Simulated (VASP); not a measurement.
Crystal: InGaAs2.

```
Ga In As
1.0
     2.15429    1.24378    6.81825
    -2.15429    1.24378    6.81825
     0.00000   -2.48755    6.81825
Ga In As
1 1 2
Direct
  0.00016 0.00016 0.00016
  0.50076 0.50076 0.50076
  0.36999 0.36999 0.36999
  0.87909 0.87909 0.87909
```

The cell was built by a generator and needn't be a form met in nature.

The cell isn't the ideal one: biaxial_xy strain +3.4%.

Base run:

```yaml
Program: VASP 6.6.1
Functional: PBE
Potentials_or_basis: VASP PAW PBE potentials, release 64 (Ga_d, In_d, As)
Cutoff: 520 eV
k_mesh: 8 × 8 × 8
Occupations: fermi-dirac, width 0.02 eV
Spin: no spin polarisation
```

Its results: band gap on the k mesh 0.07 eV, direct; pressure -1.2 GPa; largest force 0.071 eV/Å.

The run is repeated on the same cell with these changes: functional from PBE to r2SCAN; further incar settings from ALGO = Fast; EDIFF = 1e-06; NBANDS = 26 to ALGO = Normal; EDIFF = 1e-07; NBANDS = 26. What comes out?

Band gap on the k mesh 0.14 eV, direct; pressure -3.5 GPa; largest force 0.008 eV/Å.

Caveats: spin-orbit coupling is left out, which moves the levels of the heavy elements; the PAW data sets were made with another functional, which shifts forces and pressure a little (some runs).

A k mesh can miss the band edges.

Wall times with 4 atoms in the input: PBE single point, 6.5 min; r2SCAN single point, 19 min. They ran on one MPI rank of Intel Xeon Platinum 8488C (Sapphire Rapids). Launch command: `mpirun -np 1 vasp_std > vasp.out`. This isn't a like-for-like benchmark. The hosts were shared with other jobs.
